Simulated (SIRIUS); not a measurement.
# AgAu (P4/mmm) in SIRIUS: further runs, part 3 of 3

SIRIUS 7.12.0. Earlier steps stand in the parts before.

### 4 Single point, revPBE

sirius.json

```json
{
  "control": {
    "processing_unit": "cpu",
    "verbosity": 2,
    "num_bands_to_print": 28,
    "print_forces": true,
    "print_stress": true
  },
  "parameters": {
    "electronic_structure_method": "pseudopotential",
    "xc_functionals": ["XC_GGA_X_PBE_R", "XC_GGA_C_PBE"],
    "gk_cutoff": 9.1,
    "pw_cutoff": 18.2,
    "ngridk": [5, 5, 3],
    "shiftk": [0, 0, 0],
    "smearing": "fermi_dirac",
    "smearing_width": 0.0018374661,
    "num_bands": 28,
    "num_mag_dims": 0,
    "num_dft_iter": 100,
    "energy_tol": 1e-08,
    "density_tol": 1e-06
  },
  "iterative_solver": {
    "type": "davidson",
    "min_tolerance": 1e-10
  },
  "mixer": {
    "type": "anderson",
    "beta": 0.7,
    "max_history": 8
  },
  "settings": {
    "tol_ne": 1e-10,
    "pseudo_grid_cutoff": 6.5
  },
  "unit_cell": {
    "lattice_vectors": [
      [1.0, 0.0, 0.0],
      [0.0, 1.0, 0.0],
      [0.0, 0.0, 1.40489325188]
    ],
    "lattice_vectors_scale": 5.7776114636,
    "atom_coordinate_units": "lattice",
    "atom_types": ["Ag", "Au"],
    "atom_files": {
      "Ag": "Ag.json",
      "Au": "Au.json"
    },
    "atoms": {
      "Ag": [
        [0.0, 0.0, 0.0]
      ],
      "Au": [
        [0.5, 0.5, 0.5]
      ]
    }
  }
}
```

Potentials or basis: PseudoDojo 0.4.1 PBE standard (scalar relativistic).

Command:

```sh
upf_to_json Ag.upf
upf_to_json Au.upf
OMP_NUM_THREADS=1 sirius.scf --input=sirius.json --output=out.json --task=0
```

The log of the run:

```text
[info] SIRIUS version : 7.12.0
[info] number of MPI ranks           : 1
[info] MPI grid                      : 1 1
[info] maximum number of OMP threads : 1
[fft] FFT context for density and potential
[fft] =====================================
[fft]   comm size                             : 1
[fft]   plane wave cutoff                     : 18.2
[fft]   grid size                             : 36 36 50   total : 64800
[fft]   grid limits                           : -17 18   -17 18   -24 25
[fft]   number of G-vectors within the cutoff : 13790
[fft]   local number of G-vectors             : 13790
[fft]   number of G-shells                    : 2057
[fft] FFT context for coarse grid
[fft] =====================================
[fft]   comm size                             : 1
[fft]   plane wave cutoff                     : 18.2
[fft]   grid size                             : 36 36 50   total : 64800
[fft]   grid limits                           : -17 18   -17 18   -24 25
[fft]   number of G-vectors within the cutoff : 13790
[fft]   local number of G-vectors             : 13790
[fft]   number of G-shells                    : 2057
[unit cell] lattice vectors
[unit cell]   a1 :       5.7776114636      0.0000000000      0.0000000000
[unit cell]   a2 :       0.0000000000      5.7776114636      0.0000000000
[unit cell]   a3 :       0.0000000000      0.0000000000      8.1169273572
[unit cell] reciprocal lattice vectors
[unit cell]   b1 :       1.0875056841      0.0000000000      0.0000000000
[unit cell]   b2 :       0.0000000000      1.0875056841      0.0000000000
[unit cell]   b3 :       0.0000000000      0.0000000000      0.7740842108
[unit cell] unit cell volume :       270.94948184 [a.u.^3]
[unit cell] 1/sqrt(omega)    :         0.06075134
[unit cell] MT volume        :         0.00000000 ( 0.00%)
[unit cell] IT volume        :       270.94948184 (100.00%)
[unit cell] number of atom types : 2
[unit cell] type id : 0 symbol : Ag mt_radius :  15.370000 num_atoms : 1
[unit cell] type id : 1 symbol : Au mt_radius :  13.550000 num_atoms : 1
[unit cell] total number of atoms : 2
[unit cell] number of symmetry classes : 2
[unit cell] number of PAW atoms : 0
[unit cell] atom id  type id  class id             position                      vector_field
[unit cell] ------------------------------------------------------------------------------------------
[unit cell]      0        0        0      0.00000   0.00000   0.00000      0.00000   0.00000   0.00000
[... 301 lines left out ...]
[diagonalize] ik:    3   -3.298723   -2.800144   -1.511607   -1.510016   -1.510015   -1.458199   -1.458175   -1.457775    0.339892    0.382910    0.391216    0.395558    0.419488    0.430875    0.434997    0.437633    0.453974    0.460431    0.484280    0.731978    0.749385    0.810001    0.860247    1.104072    1.105111    1.136985    1.141790    1.208125
[diagonalize] ik:    4   -3.298691   -2.800094   -1.511495   -1.511161   -1.509926   -1.459062   -1.458117   -1.457723    0.376315    0.385574    0.389449    0.393472    0.412474    0.424727    0.452497    0.453663    0.459455    0.475938    0.500982    0.631991    0.815306    0.833574    0.918046    0.945858    0.969764    1.036327    1.207359    1.210894
[diagonalize] ...
[diagonalize] ik:    7   -3.298742   -2.800174   -1.511672   -1.510075   -1.509300   -1.458225   -1.457833   -1.457650    0.341363    0.377223    0.394894    0.411361    0.421194    0.421777    0.428195    0.435958    0.451954    0.464211    0.480214    0.541019    0.821894    0.945251    0.995440    1.021578    1.121903    1.145777    1.165281    1.255262
[diagonalize] ik:    8   -3.298710   -2.800124   -1.511586   -1.511238   -1.509213   -1.459087   -1.457751   -1.457585    0.353931    0.369823    0.407663    0.414578    0.417697    0.420215    0.447015    0.463867    0.469023    0.478520    0.490633    0.602225    0.660129    0.773292    1.045869    1.107080    1.108206    1.116684    1.158228    1.186885
[diagonalize] ik:    9   -3.298722   -2.800143   -1.511614   -1.510027   -1.510006   -1.458185   -1.458185   -1.457788    0.363598    0.396023    0.398903    0.400359    0.405333    0.418203    0.435459    0.436690    0.454180    0.462738    0.483332    0.575209    0.842025    0.865796    0.952543    0.985813    1.019113    1.185170    1.250937    1.280007
[diagonalize] ik:   10   -3.298691   -2.800094   -1.511520   -1.511171   -1.509921   -1.459048   -1.458121   -1.457715    0.371158    0.381087    0.401828    0.407239    0.418721    0.430841    0.432956    0.437813    0.465111    0.480004    0.534374    0.645721    0.676521    0.790218    0.934548    1.023560    1.051278    1.068697    1.140004    1.169874
[diagonalize] ik:   11   -3.298660   -2.800045   -1.511414   -1.511067   -1.511059   -1.458986   -1.458986   -1.457658    0.377348    0.384288    0.386141    0.392806    0.424055    0.430418    0.447495    0.461213    0.465457    0.489404    0.605311    0.710434    0.728417    0.789208    0.829660    0.861798    0.919141    0.972872    1.174885    1.276668
[find] Charges and magnetic moments
[find] --------------------------------------------------------------------------------
[find] total charge          : 38.000000
[find] Energy
[find] --------------------------------------------------------------------------------
[find] valence_eval_sum               :     -20.58990455
[find] <rho|V^{XC}>                   :     -38.01464305
[find] <rho|E^{XC}>                   :     -49.21829051
[find] <mag|B^{XC}>                   :       0.00000000
[find] <rho|V^{H}>                    :     136.91813858
[find] one-electron contribution      :    -119.49340008 (Ha),    -238.98680016 (Ry)
[find] hartree contribution           :      68.45906929
[find] xc contribution                :     -49.21829051
[find] ewald contribution             :    -203.01451501
[find] PAW contribution               :       0.00000000
[find] smearing (-TS)                 :      -0.00025165
[find] SCF correction                 :      -0.00000180
[find] Total energy                   :    -303.26713812 (Ha),    -606.53427624 (Ry)
[find] Free energy (E-TS)             :    -303.26738977 (Ha),    -606.53477955 (Ry)
[find] band gap (eV)                  :       0.00000000
[find] Efermi                         :       0.54535068
[find] iteration : 11, RMS (target) : 5.7778e-07 (1.0000e-06) , energy difference (target) : -6.4483e-10 (1.0000e-08)
[find] bands are converged : true
[find] iterative solver converged : false
[find] converged after 12 SCF iterations!
[find] Charges and magnetic moments
[find] --------------------------------------------------------------------------------
[find] total charge          : 38.000000
[find] Energy
[find] --------------------------------------------------------------------------------
[find] valence_eval_sum               :     -20.58990455
[find] <rho|V^{XC}>                   :     -38.01464305
[find] <rho|E^{XC}>                   :     -49.21829051
[find] <mag|B^{XC}>                   :       0.00000000
[find] <rho|V^{H}>                    :     136.91813858
[find] one-electron contribution      :    -119.49340008 (Ha),    -238.98680016 (Ry)
[find] hartree contribution           :      68.45906929
[find] xc contribution                :     -49.21829051
[find] ewald contribution             :    -203.01451501
[find] PAW contribution               :       0.00000000
[find] smearing (-TS)                 :      -0.00025165
[find] SCF correction                 :      -0.00000180
[find] Total energy                   :    -303.26713812 (Ha),    -606.53427624 (Ry)
[find] Free energy (E-TS)             :    -303.26738977 (Ha),    -606.53477955 (Ry)
[find] band gap (eV)                  :       0.00000000
[find] Efermi                         :       0.54535068
[ground_state] === stress tensor components [kbar] ===
[ground_state] === stress_kin ===
[ground_state] -69172.767817    0.000000    0.000000
[ground_state]     0.000000-69172.767817    0.000000
[ground_state]     0.000000    0.000000-69139.314877
[ground_state] === stress_har ===
[ground_state] -24771.057572    0.000000    0.000000
[ground_state]     0.000000-24771.057572   -0.000000
[ground_state]     0.000000   -0.000000-24794.070276
[ground_state] === stress_ewald ===
[ground_state] 73502.100844    0.000000   -0.000000
[ground_state]     0.00000073502.100844    0.000000
[ground_state]    -0.000000    0.00000073438.827812
[ground_state] === stress_vloc ===
[ground_state] 14279.278688    0.000000   -0.000000
[ground_state]     0.00000014279.278688    0.000000
[ground_state]    -0.000000    0.00000014337.796327
[ground_state] === stress_xc ===
[ground_state] -11614.611450    0.000000    0.000000
[ground_state]     0.000000-11614.611450   -0.000000
[ground_state]     0.000000   -0.000000-11614.154529
[ground_state] === stress_core ===
[ground_state] 24771.749110    0.000000    0.000000
[ground_state]     0.00000024771.749110   -0.000000
[ground_state]     0.000000   -0.00000024770.681946
[ground_state] === stress_nonloc ===
[ground_state] -6919.776204    0.000000    0.000000
[ground_state]     0.000000-6919.776204   -0.000000
[ground_state]     0.000000   -0.000000-6930.152032
[ground_state] === stress_us_nl ===
[ground_state] -6919.776204    0.000000    0.000000
[ground_state]     0.000000-6919.776204   -0.000000
[ground_state]     0.000000   -0.000000-6930.152032
[ground_state] === stress_total ===
[ground_state]    74.915598    0.000000   -0.000000
[ground_state]     0.000000   74.915598   -0.000000
[ground_state]    -0.000000   -0.000000   69.614371
[ground_state] ==== total Forces in Ha/bohr =====
[ground_state] atom:    0, force:       0.0000000      0.0000000      0.0000000
[... 14 lines left out ...]
[ground_state] atom:    0, force:       0.0000000      0.0000000      0.0000000
[ground_state] atom:    1, force:       0.0000000      0.0000000      0.0000000
[~DFT_ground_state] local op. applied: 8451
[~DFT_ground_state] evp. work count: 1222.53
[~DFT_ground_state] number of iterative solver steps: 265
```

Wall time 50 s (1 thread of AMD EPYC, shared host); peak memory 0.21 GiB.

What came out:

```
Free energy            : -8252.3261 eV
Pressure               : -7.3 GPa
Band gap on the k mesh : none (metal or under the smearing width)
```

Caveat: the k mesh is coarse (spacing up to 0.49 Å⁻¹), so the values aren't converged; the potentials were made for another functional, which shifts forces and pressure. The run has no spin-orbit coupling, so splittings on Au are missing.

### 5 Single point, BLYP

Changes to sirius.json since step 4:

```diff
@@ -10,3 +10,3 @@
     "electronic_structure_method": "pseudopotential",
-    "xc_functionals": ["XC_GGA_X_PBE_R", "XC_GGA_C_PBE"],
+    "xc_functionals": ["XC_GGA_X_B88", "XC_GGA_C_LYP"],
     "gk_cutoff": 9.1,
@@ -38,7 +38,6 @@
     "lattice_vectors": [
-      [1.0, 0.0, 0.0],
-      [0.0, 1.0, 0.0],
-      [0.0, 0.0, 1.40489325188]
+      [5.777611463621, 0.0, 0.0],
+      [0.0, 5.777611463621, 0.0],
+      [0.0, 0.0, 8.116927357228]
     ],
-    "lattice_vectors_scale": 5.7776114636,
     "atom_coordinate_units": "lattice",
```

Command:

```sh
upf_to_json Ag.upf
upf_to_json Au.upf
OMP_NUM_THREADS=1 sirius.scf --input=sirius.json --output=out.json --task=0
```

Wall time 34 s (1 thread of AMD EPYC, shared host); peak memory 0.21 GiB.

The run converged. Its results:

```
Free energy            : -8242.4667 eV
Pressure               : -3.2 GPa
Band gap on the k mesh : none (metal or under the smearing width)
```

Stress tensor (GPa, compression positive):
```
-3.35  0.00  0.00
 0.00 -3.35  0.00
 0.00  0.00 -2.84
```

Caveat: the k mesh is coarse (spacing up to 0.49 Å⁻¹), so the values aren't converged; the potentials were made for another functional, which shifts forces and pressure. The run has no spin-orbit coupling, so splittings on Au are missing.

### 6 Summary

| level | gap on the mesh (eV) | pressure (GPa) |
| --- | --- | --- |
| PBEsol | none | -15.7 |
| RPBE | none | -6.4 |
| revPBE | none | -7.3 |
| BLYP | none | -3.2 |

Alike in all rows: task single point; potentials or basis PseudoDojo 0.4.1 PBE standard (scalar relativistic); no spin polarisation; cell as given; k mesh 5 × 5 × 3; cutoff (eV) 1127; smearing fermi-dirac 0.05 eV; the mesh is coarse, so values aren't converged.

Caveats: all runs use coarse meshes; the potentials were made for another functional, which shifts forces and pressure.

Absolute energies hang on the potentials; compare differences alone.
